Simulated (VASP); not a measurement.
# NaH: kinetic-energy density

NaH, Fm-3m (no. 225), 2 atoms in the cell. PBE; PAW potentials Na_pv, H (PBE set).

## Input

INCAR:
```
SYSTEM = NaH
ALGO = Normal ; EDIFF = 1E-7
ENCUT = 520 ; ISIF = 2
ISMEAR = 0 ; LASPH = .TRUE.
LCHARG = .TRUE. ; LREAL = .FALSE.
LTAU = .TRUE. ; LWAVE = .FALSE.
NELM = 100 ; PREC = Accurate
SIGMA = 0.02
```

KPOINTS:
```
k-points
0
Gamma
  8 8 8
```

POSCAR:
```
NaH
1.0
    0.0000000000      2.4400000000      2.4400000000
    2.4400000000      0.0000000000      2.4400000000
    2.4400000000      2.4400000000      0.0000000000
Na H
1 1
Direct
    0.0000000000      0.0000000000      0.0000000000
    0.5000000000      0.5000000000      0.5000000000
```

Commands:
```
cat potpaw_PBE.64/Na_pv/POTCAR potpaw_PBE.64/H/POTCAR > POTCAR
mpirun -np 1 vasp_std > vasp.out
```

## Result

- Kinetic energy of the pseudo orbitals (eV): 87.13

VASP 6.6.1 took 5.4 s on 1 core (Intel Xeon Platinum 8488C (Sapphire Rapids)), a shared host.
